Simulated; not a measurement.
input.yaml

```yaml
crystal:
  lattice:
    - [2.4781031213, 0.0, 0.0]
    - [-1.2390515606, 2.1461002563, 0.0]
    - [0.0, 0.0, 3.9926968883]
  atoms:
    - { symbol: Co, position: [0.3333333333, 0.6666666667, 0.25] }
    - { symbol: Co, position: [0.6666666667, 0.3333333333, 0.75] }
hamiltonian:
  xc: rpbe
  pseudopotentials:
    kind: paw
    paw:
      Co: "pseudopotentials/Co.paw"
basis:
  ecutwfc: 420
  fft_grid_basis: typed
kpoints:
  mp_grid: { grid: [24, 24, 13], shift: [0, 0, 0] }
magnetization:
  spin_polarized: false
scf:
  occupations: { method: fermi_dirac, width: 0.1 }
```

Output

```
Engine: dft, x86_64-unknown-linux-gnu
Pseudopotentials: kind: paw
Pseudopotential: Co, paw, valence charge 17, recommended cutoff 420 eV (normal) 
Functional definition: RPBE
  parameter kappa = 0.804
  parameter beta = 0.06672455060314922
  exchange = rpbe_x(kappa = kappa, mu = beta*pi^2/3)
  correlation = pbe_c(beta = beta)
Crystal: 2 atoms, lattice volume = 21.234 Å³
Basis set: ecut = 420 eV, 391 PW (Γ)
Bands: 21, of which v1, the nominal top of the filled ones, is band 17 counted from 1 (16 counted from 0)
Symmetry: 24 space group operations
Space group: P63/mmc (ITA 194), of the structure as read, at distance tolerance 2.8e-5 Å
k-points: 427 of 7488
Non-local potential: Co, projectors of the file, l = 0: 3, l = 1: 2, l = 2: 3, l = 3: 1
PAW form: soft (Blöchl's): semilocal exchange-correlation on the pseudo side does not see the compensation charge
PAW frozen core: Co, regenerated for the run's functional, and the local potential with it (the file was generated under x = pbe(κ = 0.804, μ = 0.2195149727645171), c = pbe(β = 0.06672455060314922))
PAW one-centre angular grid: Co, 590 points (default); XC on 64 Gauss nodes
Initial density: superposition of atomic densities (neutral atoms: chi_scale 0, normalization atom), corrected by the library's trained network
Initial wavefunctions: pseudopotential atomic-orbital guess
Functional: x = rpbe, c = pbe(β = 0.06672455060314922)
SCF iter   1: F=—  HF=-10261.654860 eV  |F-HF|=—  |Δ(HF+E_count)|=         —  Δρ=6.88e-3  dr2=3.47e-3  ethr=1.77e-3  ⟨swp⟩=4.3  Hψ=32826  notcnv=0
SCF iter   2: F=—  HF=-10261.655571 eV  |F-HF|=—  |Δ(HF+E_count)|=   7.11e-4  Δρ=2.91e-3  dr2=5.00e-4  ethr=1.02e-5  ⟨swp⟩=2.4  Hψ=18361  notcnv=0
SCF iter   3: F=—  HF=-10261.655863 eV  |F-HF|=—  |Δ(HF+E_count)|=   2.92e-4  Δρ=7.35e-4  dr2=3.51e-5  ethr=1.47e-6  ⟨swp⟩=2.6  Hψ=13814  notcnv=0
SCF iter   4: F=—  HF=-10261.655881 eV  |F-HF|=—  |Δ(HF+E_count)|=   1.84e-5  Δρ=1.22e-4  dr2=7.76e-7  ethr=1.03e-7  ⟨swp⟩=2.3  Hψ=14161  notcnv=0
SCF iter   5: F=—  HF=-10261.655881 eV  |F-HF|=—  |Δ(HF+E_count)|=   1.51e-7  Δρ=4.11e-5  dr2=1.12e-7  ethr=2.28e-9  ⟨swp⟩=2.2  Hψ=15585  notcnv=0
SCF iter   6: F=-10261.655881 eV  HF=-10261.655881 eV  |F-HF|=6.11e-10  |Δ(HF+E_count)|=   2.25e-8  Δρ=6.96e-6  dr2=3.26e-9  ethr=2.94e-10  ⟨swp⟩=2.0  Hψ=18136  notcnv=0
SCF 1 converged in 6 iterations: F = -10261.655881 eV  dr2 = 3.26e-9
SCF converged after 6 iterations
Free energy (F): -10261.655881 eV
Harris-Foulkes:  -10261.655881 eV  (|F-HF|=6.11e-10)
Internal energy: -10261.472258 eV  (E = F + TS)
E sigma→0 (E₀):  -10261.564070 eV
Entropy (-TS):   -0.183623 eV (-91.811 meV/atom)
Fermi energy:    19.250960 eV
--- Per-component energies (eV) ---
  E_band       = -470.112865
  E_kinetic    = 909.097643
  E_local      = -5599.990751  (includes V_loc(G=0)·N_el)
  E_nonlocal   = 904.288461
  E_hartree    = 2350.768974
  E_xc         = -318.989272
  E_vxc        = -411.091748  (∫ρ·V_xc dr)
  E_paw        = -3038.200527  (= ΣΔE_a)
  E_vpaw       = -973.958617  (= ΣTr[D̂ρ^β])
  E_aug_tail   = 0.000184  (compensation charges beyond the density's cutoff)
  E_ewald      = -5468.354330
  E_core_change = -0.092639  (= ΣΔE_core)
  E_smearing   = -0.183623  (= −TS)
  E_closure    = 0.000000  (closes the sum)
  Σ components = -10261.655881   (vs F -10261.655881, Δ=0.00e0)
```

Timing: a run of the calculation behind this (2 atoms in its input) took 3.3 s of wall time on 4 threads (processor not recorded). The program was a development build.
